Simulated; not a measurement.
# Phonon-limited resistivity of TiAl2 in the C11b ordering, part 3 of 6

Each step names its level of theory.

So far. Step 3 (Relaxing tightly for phonons): The largest force is now 4.4e-5 eV/Å and the largest stress component 0.0029 GPa, small enough for phonons. Step 4 (Lattice stability: q 2×2×2, k 6×6×6): Among the solved wavevectors the lowest mode, translations apart, is 98.1 cm⁻¹, so these are real on this k mesh.

The structure was built from a prototype and need not be the compound's stable phase.

## Step 5: Electron–phonon run: q 2×2×2, k 6×6×6, scattering 8×8×8

Level of this step: DFT PBE, scalar-relativistic, plane waves, PAW.

The cheapest meshes give a first estimate and the cost of a run.

input.yaml

```yaml
crystal:
  lattice:
    - [2.8981692971, 0.0, -1.4923e-06]
    - [0.0, 2.8981692971, -1.4923e-06]
    - [1.4490876422, 1.4490876422, 5.81399131]
  atoms:
    - { symbol: Ti, position: [0.0, 0.0, 0.0] }
    - { symbol: Al, position: [0.6647232146, 0.6647232146, 0.6705535707] }
    - { symbol: Al, position: [0.3352767854, 0.3352767854, 0.3294464293] }
kpoints:
  mp_grid: { grid: [6, 6, 6] }
hamiltonian:
  xc: pbe
scf:
  occupations: { method: methfessel_paxton, width: 0.2 }
output:
  eigenvalues: true
phonons:
  method: dfpt
  qmesh: [2, 2, 2]
  temperatures: { t_max: 1000, t_step: 50 }
  qpath:
    path:
      - [[0.0, 0.0, 0.0], [0.5, 0.5, 0.5], [0.5, 0.5, 0.75], [0.5, 0.0, 0.5], [0.0, 0.0, 0.0], [0.0, 0.0, 0.5], [0.46893949, 0.0, 0.73446975]]
      - [[0.53106051, 0.0, 0.26553025], [0.0, 0.0, 0.0]]
      - [[0.5, 0.5, 0.5], [0.53106051, 0.46893949, 0.5]]
      - [[0.46893949, 0.46893949, 0.96893949], [0.0, 0.0, 0.5]]
    npoints: 10
  electrical_resistivity:
    mesh: [8, 8, 8]
    temperatures: [20.0, 50.0, 77.0, 100.0, 150.0, 200.0, 300.0, 400.0, 600.0, 800.0]
  electron_occupations: "off"
```

The run is started by

```bash
> dft run input.yaml --threads 4 --pin off --max-ram 8192MiB --backend cpu --events-out ev --progress --plain --runs-dir out
```

Numbers of over 12 decimals in the logs are rounded to 6 here.

The log of the run:

```text
[...]
Crystal: 3 atoms, lattice volume = 48.834 Å³
Basis set: ecut = 420 eV, 943 PW (Γ), exchange–correlation on 40×40×90 points (8 copies of the dense FFT grid, shifted against one another)
Bands: 13, of which v1, the nominal top of the filled ones, is band 9 counted from 1 (8 counted from 0)
Symmetry: 16 space group operations
k-points: 68 of 216 (irreducible under 4 space group operations)
[...]
SCF iter   1: F=—  HF=-3575.438803 eV  |F-HF|=—  |Δ(HF+E_count)|=         —  Δρ=5.24e-3  dr2=1.01e-2  ethr=1.77e-3  ⟨swp⟩=5.1  Hψ=4850  notcnv=0
[...]
SCF iter   8: F=-3575.435074 eV  HF=-3575.435074 eV  |F-HF|=1.36e-12  |Δ(HF+E_count)|=  1.82e-11  S|Δr|=    0.00e0  Δρ=7.71e-8  dr2=3.00e-12  ethr=1.00e-12  ⟨swp⟩=3.6  Hψ=3607  notcnv=0
SCF 1 converged in 8 iterations: F = -3575.435074 eV  dr2 = 3.00e-12
[...]
Symmetry: 4 space group operations
k-points: 68 of 216
[...]
SCF iter   3: F=-3575.435074 eV  HF=-3575.435074 eV  |F-HF|=2.27e-12  |Δ(HF+E_count)|=    0.00e0  S|Δr|=    0.00e0  Δρ=6.20e-8  dr2=3.65e-12  ethr=1.00e-12  ⟨swp⟩=1.0  Hψ=2040  notcnv=0
SCF 2 converged in 3 iterations: F = -3575.435074 eV  dr2 = 3.65e-12
[...]
k-points: 30 of 216
SCF iter   1: F=—  HF=-3575.438791 eV  |F-HF|=—  |Δ(HF+E_count)|=         —  Δρ=5.25e-3  dr2=1.02e-2  ethr=1.77e-3  ⟨swp⟩=5.1  Hψ=2132  notcnv=0
[...]
SCF iter   8: F=-3575.435074 eV  HF=-3575.435074 eV  |F-HF|=0.00e0  |Δ(HF+E_count)|=  1.55e-11  S|Δr|=    0.00e0  Δρ=7.48e-8  dr2=2.52e-12  ethr=1.00e-12  ⟨swp⟩=1.2  Hψ=1003  notcnv=0
SCF 3 converged in 8 iterations: F = -3575.435074 eV  dr2 = 2.52e-12
[...]
SCF converged after 8 iterations
[...]
Free energy (F): -3575.435074 eV
[...]
Internal energy: -3575.444182 eV  (E = F + TS)
E sigma→0 (E₀):  -3575.437351 eV
Entropy (-TS):   0.009109 eV (3.036 meV/atom)
Fermi energy:    10.166688 eV
[...]
--- Band table (eV; the first three rows and the last of 68) ---
  k-point 0: bands = [... 5 lower, 4.4735, 5.3625, 9.3022, 10.5284, 11.6622, 11.6622, 13.1007, 16.1158]
  k-point 1: bands = [... 5 lower, 3.6568, 6.3214, 9.2961, 10.3986, 11.6786, 11.6786, 13.1008, 16.2307]
  k-point 2: bands = [... 5 lower, 2.7779, 7.6135, 9.2840, 9.9751, 11.7123, 11.7123, 13.1011, 15.3288]
  k-point 67: bands = [... 5 lower, 7.2820, 8.0041, 8.4968, 9.2845, 9.6454, 10.6127, 11.2709, 12.3820]
[...]
ASR residual: 3.915e-5 → 0.000e0 eV/Å²; symmetrization residual: 8.922e-8 eV/Å²
[...]
ASR residual per site (eV/Å²): 3.91e-5 1.58e-5 1.58e-5
  Γ frequencies (cm⁻¹): 0.00 0.00 0.00 213.20 213.20 236.12 236.12 264.83 297.52
--- Phonons (arbitrary-q DFPT): 6 irreducible q on the 2×2×2 mesh ---
[...]
interpolated dispersion: 94 rows × 9 modes
[...]
--- Electrical resistivity: potentials and phonons of a 2×2×2 supercell ---
  scattering by harmonic phonons alone, with no dipole-dipole term; scattering by other electrons, impurities, surfaces and spin disorder is left out, and so is spin–orbit coupling
  the resistivity is that of a variational response, whose dependence on the energy is improved iteratively
  at the Fermi level of each mesh (of a tensor a third of its trace):
           mesh   spin    states/(eV spin)  plasma energy (eV)         λ      λ_tr    ħω_log (meV)
          8×8×8                     0.6684              4.1075    0.3166    0.3443          21.243
          4×4×4                     1.3439              4.0555    0.5284    0.5530          24.684
  resistivity on the deck's mesh, µΩ·cm:
     T (K)       trace/3  mesh converged            xx            yy            zz    lowest order   relaxation time
     20.00     1.5590e-2              no     1.1806e-2     1.1806e-2     2.3158e-2       4.7886e-2         1.8003e-2
     50.00     5.8934e-1              no     5.2066e-1     5.2066e-1     7.2672e-1       9.4128e-1         5.8792e-1
     77.00      2.0455e0              no      1.9405e0      1.9405e0      2.2555e0        2.6931e0          2.0015e0
    100.00      3.8357e0              no      3.7444e0      3.7444e0      4.0182e0        4.6513e0          3.7485e0
    150.00      8.4903e0              no      8.5110e0      8.5110e0      8.4488e0        9.4780e0          8.3271e0
    200.00      1.3330e1              no      1.3498e1      1.3498e1      1.2994e1        1.4448e1          1.3107e1
    300.00      2.2691e1              no      2.3167e1      2.3167e1      2.1737e1        2.4149e1          2.2357e1
    400.00      3.1613e1              no      3.2413e1      3.2413e1      3.0012e1        3.3536e1          3.1179e1
    600.00      4.8691e1              no      5.0137e1      5.0137e1      4.5800e1        5.2018e1          4.8082e1
    800.00      6.5466e1              no      6.7474e1      6.7474e1      6.1450e1        7.0703e1          6.4691e1
  mean free path at 20 K (of a tensor a third of its trace): 33975 nm by what each carries, 11665 by the Fermi surface alone
[...]
the resistivity times a path that all electrons share, by the Fermi surface of the deck's mesh alone (a third of the trace): 1.581e-15 Ω·m²
  not converged in the mesh (λ; λ_tr; the resistivity at 20 K by 48.43 %; the resistivity at 50 K by 32.13 %; the resistivity at 77 K by 48.00 %; the resistivity at 100 K by 56.73 %; the resistivity at 150 K by 63.03 %; the resistivity at 200 K by 64.41 %; the resistivity at 300 K by 64.54 %; the resistivity at 400 K by 63.99 %; the resistivity at 600 K by 61.22 %; the resistivity at 800 K by 58.70 %): between neighb [...]
  vibrations of 8 cells: unjudged by the run; compare a larger repeat
  the changes of the potential over all sites missed a rigid shift's by 0.00 % (the site terms' by 0.04 %)
  between the force constants' wavevectors the phonons are obtained by Fourier interpolation alone: phonons.electron_occupations is off
```

Run time: 72 s. Hardware: 4 threads of Arm Neoverse V1, shared host; peak memory 0.74 GiB; 4.5 min of CPU time.

This step gave:

```yaml
resistivity_at_300_k: 22.69 μΩ cm, mean of the axes
coupling_constant_lambda: 0.3166
density_of_states_at_the_fermi_level: 0.6684 states/eV a spin and cell
log_mean_phonon_energy_omega_log: 21.24 meV
transport_coupling_constant_lambda_tr: 0.3107, 0.3107, 0.4117 (xx, yy, zz)
drude_plasma_energy: 3.895, 3.895, 4.503 eV (xx, yy, zz)
resistivity_times_mean_free_path: 17.48, 17.48, 12.45 × 10⁻¹⁶ Ω m² (xx, yy, zz)
second_moment_phonon_energy_omega: 26.12 meV, from the broadened α²F curve
```

Some points of the scattering mesh along the symmetry lines, up to three branches each (those of largest λ), at most 39 rows; the frequencies are those of the scattering step, which can differ from the solved and plainly interpolated ones; single rows converge slowly. Mode couplings:

| q1 | q2 | q3 | branch | ħω (meV) | λ_q | half width (meV) |
| --- | --- | --- | --- | --- | --- | --- |
| 0.5 | 0.5 | 0.5 | 4 | 31.35 | 0.0625 | 0.129 |
| 0.5 | 0.5 | 0.5 | 8 | 35.48 | 0.0551 | 0.146 |
| 0.5 | 0.5 | 0.5 | 9 | 39.24 | 0.0662 | 0.214 |
| 0.5 | 0 | 0.5 | 1 | 16.28 | 0.0358 | 0.02 |
| 0.5 | 0 | 0.5 | 2 | 18.96 | 0.0503 | 0.0379 |
| 0.5 | 0 | 0.5 | 7 | 35.54 | 0.0578 | 0.153 |
| 0.125 | 0 | 0.125 | 1 | 5.82 | 0.412 | 0.0293 |
| 0.125 | 0 | 0.125 | 2 | 8.3 | 0.0857 | 0.0124 |
| 0.125 | 0 | 0.125 | 9 | 37.69 | 0.0588 | 0.175 |
| 0 | 0 | 0.375 | 1 | 10.84 | 0.0469 | 0.0116 |
| 0 | 0 | 0.375 | 3 | 12.37 | 0.409 | 0.131 |
| 0 | 0 | 0.375 | 9 | 38.79 | 0.0906 | 0.286 |
| 0 | 0 | 0.5 | 1 | 12.17 | 0.044 | 0.0137 |
| 0 | 0 | 0.5 | 3 | 13.55 | 0.63 | 0.243 |
| 0 | 0 | 0.5 | 9 | 38.99 | 0.0971 | 0.31 |

Some states were left unconverged by the eigensolver. By its own test the run is not converged in the mesh. λ = 0.317 and 22.7 μΩ cm at 300 K. The run's own test puts 65 % between its two finest meshes on the component of the resistivity at 300 K that moves most, so it is not converged. By the run's own test λ moves by 67 % between its two finest scattering meshes.

[end of part 3 of 6]

[Logs are printed without paths, hosts, clocks, repeated set-up lines and the standing remarks that a program may print on its own settings, such as how far it seeks lower states.]

[Hosts, paths, dates, database ids (printed as entryN), source tags and the programs' standing remarks are cut or masked in the printed files.]
